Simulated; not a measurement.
# Notes on Nb3Sn

```yaml
crystal:
  lattice:
    - [5.31064, 0.00000, 0.00000]
    - [0.00000, 5.31064, 0.00000]
    - [0.00000, 0.00000, 5.31064]
  atoms:
    - { symbol: Sn, position: [0.00000, 0.00000, 0.00000] }
    - { symbol: Sn, position: [0.50000, 0.50000, 0.50000] }
    - { symbol: Nb, position: [0.25000, 0.00000, 0.50000] }
    - { symbol: Nb, position: [0.50000, 0.75000, 0.00000] }
    - { symbol: Nb, position: [0.75000, 0.00000, 0.50000] }
    - { symbol: Nb, position: [0.50000, 0.25000, 0.00000] }
    - { symbol: Nb, position: [0.00000, 0.50000, 0.75000] }
    - { symbol: Nb, position: [0.00000, 0.50000, 0.25000] }
```

Single point with r2SCAN, no spin polarisation. Cutoff 500 eV, PAW datasets, 7×7×7 Γ-centred k mesh, fermi-dirac filling (width 0.1 eV).

Question: Describe some of the short contacts.

Answer: Nb–Nb at 2.66 Å: least valence density 0.43 e/Å³ and ELF 0.32 there. Sn–Nb at 2.97 Å: least valence density 0.23 e/Å³ and ELF 0.21 there. These are pseudo-fields; inside the PAW spheres they differ from the all-electron ones.

Question: Are the atoms at rest?

Answer: The forces vanish by the symmetry of the sites.

Question: Which element gives electrons and which takes them?

Answer: Bader charges in e: Nb +0.33, Sn -0.98. In the mean Nb gives up most and Sn takes most.

Question: Metal or insulator?

Answer: It is a metal, with about 10 states/eV a cell as the mean within 0.25 eV of the Fermi level, mostly Nb d (85 %).

Question: What is the formation energy?

Answer: -0.23 eV an atom against the elements' usual phases (free molecules for gases, crystals otherwise, with no correction for O₂ or N₂), so it is bound against them; other compounds may still compete. Relaxing would lower it.

Question: Is the cell too large or too small?

Answer: The pressure is -0.5 GPa (compression positive), so with the atoms held at these fractions the cell is close to zero pressure.

Origin: a known structure type with other elements, at an estimated volume, so it need not be a known compound. Caveats: many states at the Fermi level without spin polarisation, so a magnetic state may lie lower.

Time and hardware: the run behind this (8 atoms in its input) took 2.2 min (wall time) on one thread of Arm Neoverse V1. Launch command: `dft run input.yaml --threads 1 --pin off --max-ram 2560MiB --backend cpu --events-out ev --progress --plain --runs-dir out`. The host was shared, and the program was a development build.
